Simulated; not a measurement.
## Calculated ⁶³Cu nuclear quadrupole resonance for CuS

Cell: a Materials Project structure (computed, not necessarily an observed phase), its atoms then relaxed with PBE in this cell.

Space group Cmcm (No. 63); a = 3.7541, b = 6.5511, c = 16.2929 Å.

| site | Wyckoff | site symmetry | x | y | z |
| --- | --- | --- | --- | --- | --- |
| Cu1 | 8f | m.. | 0.5000 | 0.8413 | 0.1083 |
| Cu4 | 4c | m2m | 0.5000 | 0.8937 | 0.7500 |
| S7 | 8f | m.. | 0.5000 | 0.5067 | 0.0648 |
| S8 | 4c | m2m | 0.5000 | 0.7756 | 0.2500 |

One atom of each set is listed; the run and its k-mesh use a cell of 12 atoms with edges of 3.78, 3.78, 16.29 Å.

Level of theory: DFT, LDA, plane waves and PAW, scalar-relativistic, collinear spin, 420 eV cutoff, Γ-centred 14×14×3 k-points, Fermi–Dirac smearing 0.05 eV. Start moments as typed (μB): 1 on each Cu, none on the rest.

⁶³Cu: I = 3/2, Q = -220.0 mb (year-2017 value). Static lattice, zero field.

(1) Predict the zero-field ⁶³Cu lines of each site.

(2) And for Cu-65 (I = 3/2, Q = -204.0 mb) on Cu4?

## Answers

(1) For I = 3/2 there is one line, ν = (|C_Q|/2)(1 + η²/3)^½.

```csv
site,atoms,V_zz (10²¹ V/m²),C_Q (MHz),η,line frequencies (MHz)
Cu1,4,0.63,-3.36,0.24,1.70
Cu4,2,4.30,-22.9,0.19,11.5
```

(2) C_Q scales with Q to -21.2 MHz, with lines at 10.7 MHz.

At Cu4 V_zz stands upright on the plane through its three neighbours (within 1°).

At this cell the LDA pressure is -6 GPa, so with LDA the cell would shrink if it were relaxed. The run finds no gap above 0.1 eV (a metal, or nearly one), so the gradients can move by 10 % or more with the k-mesh. The start moments die out, and the run ends without spin.

Time and hardware: the run behind this (12 atoms in its input) took 58 s of wall time on 4 threads of Intel Xeon 6975P-C (Granite Rapids), with a peak memory of 2.6 GiB. The command was `dft run input.yaml --threads 4 --pin off --max-ram 8192MiB --backend cpu --events-out ev --progress --plain --runs-dir out`. The host was shared, and the program was a development build.
